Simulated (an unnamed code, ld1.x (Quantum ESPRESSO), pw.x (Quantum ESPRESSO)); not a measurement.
From atom to crystal: TM potential for Os (Z = 76)

* Element: Os (Z = 76)
* Generator: ld1.x (Quantum ESPRESSO) 7.5
* Type: norm-conserving Troullier–Martins (Kleinman–Bylander form)
* Functional: PBE
* Relativity: scalar-relativistic
* Frozen core: [Xe] 4f14
* Valence charge: 8
* Reference configuration: 5d6 6s0.5 6p0 (charge +1.5)
* Partial waves: 6s (bound): rc 1.95 bohr; 6p (bound, empty): rc 3.20 bohr; 5d (bound): rc 2.10 bohr; 5f channel at 0.05 Ry: rc 2.95 bohr
* Local potential: all-electron potential smoothed inside 2.55 bohr (lloc = -2)
* Core correction: a·sin(br)/r model core inside 1.10 bohr

Crystal test: bcc Os in pw.x 7.5, no spin, 15³ k-points, Fermi–Dirac smearing 0.01 Ry, cutoffs 55/220 Ry. The reference is all-electron LAPW (unnamed code) with the same functional, mesh and smearing; V0 and B0 come from Birch–Murnaghan fits to the pressures at five volumes. Errors are pseudo minus all-electron; Δ is the rms difference of the E(V) curves that follow from these fits, minima aligned, over ±6 % about the mean V0. Mesh and smearing are coarse, so the numbers serve the comparison and aren't converged zero-temperature values; the lattice is a test structure that the element need not adopt.

```json
{"V (Å³/atom)": "14.054", "P all-electron (GPa)": "20.14", "P pseudo (GPa)": "15.84"}
{"V (Å³/atom)": "14.424", "P all-electron (GPa)": "9.33", "P pseudo (GPa)": "5.50"}
{"V (Å³/atom)": "14.794", "P all-electron (GPa)": "-0.02", "P pseudo (GPa)": "-3.43"}
{"V (Å³/atom)": "15.164", "P all-electron (GPa)": "-8.10", "P pseudo (GPa)": "-11.14"}
{"V (Å³/atom)": "15.534", "P all-electron (GPa)": "-15.08", "P pseudo (GPa)": "-17.81"}
```

All-electron: a0 = 3.093 Å (V0 = 14.79 Å³/atom), B0 = 347.4 GPa.

Pseudopotential: mean pressure error (GPa): -3.46; a0 (Å): 3.083; a0 error (%): -0.33; B0 error (%): +0.2; Δ (meV/atom): 11.3. The largest radius (3.20 bohr) exceeds half the bond length (2.53 bohr), so the spheres overlap, which is one possible source of error among others.

At the middle volume, how do free energy and pressure move when the wave cutoff is lowered (ecutrho kept at four times it)?

```tsv
cutoff (Ry)	shift of F (meV/atom)	shift of P (GPa)
25	+1697.6	-82.86
33	+119.8	-10.58
44	+4.9	-0.62
```

The run at the middle volume (120 k-points, 13 iterations) took about 11 s on one core of a shared host (Neoverse-V2, 96 threads, 742 GiB, load 44).
